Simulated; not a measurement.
Property card for ZrTiO4

Method: DFT PBE, scalar-relativistic, plane waves, PAW.

Cutoff 420 eV; k points 6×6×4 on the computed 12-atom cell (Γ-centred); Gaussian smearing, width 0.02 eV; no spin polarisation.

The structure is relaxed at this level of theory with its symmetry kept, and needn't be the ground state of this composition.

```cif
data_structure
_symmetry_space_group_name_H-M 'Cc'
_symmetry_Int_Tables_number 9
_cell_length_a 10.9414
_cell_length_b 3.9476
_cell_length_c 7.9082
_cell_angle_alpha 90.000
_cell_angle_beta 111.586
_cell_angle_gamma 90.000
_cell_volume 317.62
loop_
_atom_site_label
_atom_site_type_symbol
_atom_site_symmetry_multiplicity
_atom_site_Wyckoff_symbol
_atom_site_fract_x
_atom_site_fract_y
_atom_site_fract_z
_atom_site_occupancy
Zr1 Zr 4 a 0.75024 0.49720 0.38008 1
Ti1 Ti 4 a 0.50009 0.47166 0.98459 1
O1 O 4 a 0.69434 0.49569 0.10145 1
O2 O 4 a 0.96381 0.49266 0.48090 1
O3 O 4 a 0.53580 0.50208 0.27319 1
O4 O 4 a 0.80546 0.99706 0.40473 1
```

| Item | Value |
| --- | --- |
| Space group | Cc (No. 9) |
| Volume per atom | 89.3 bohr³ |
| Formation energy from the elements' standard states (uncorrected) | -3.207 eV/atom |
| Kohn–Sham band gap | 2.71 eV |
| Orbital (Löwdin) character of the top 1 eV of the valence band | O 2p 93 % |
| Orbital (Löwdin) character of the lowest 1 eV of the conduction band | Ti 3d 80 %, O 2p 12 % |

The cell was found from a structure generator's guess, not taken from experiment. Kohn–Sham gaps at this level usually fall short of measured ones. Löwdin shares on free-atom orbitals overweight diffuse shells in the empty bands.

Wall-clock times with 12 atoms in the input, where recorded: PBE cell relaxation, 17 s; PBE single point, 49 s. They ran on 4 threads of Intel Xeon 6975P-C (Granite Rapids). Launch command: `dft run input.yaml --threads 4 --pin off --max-ram 8192MiB --backend cpu --events-out ev --progress --plain --runs-dir out`. The times give a sense of scale, and aren't a controlled comparison. The hosts were shared, and the program was a development build.
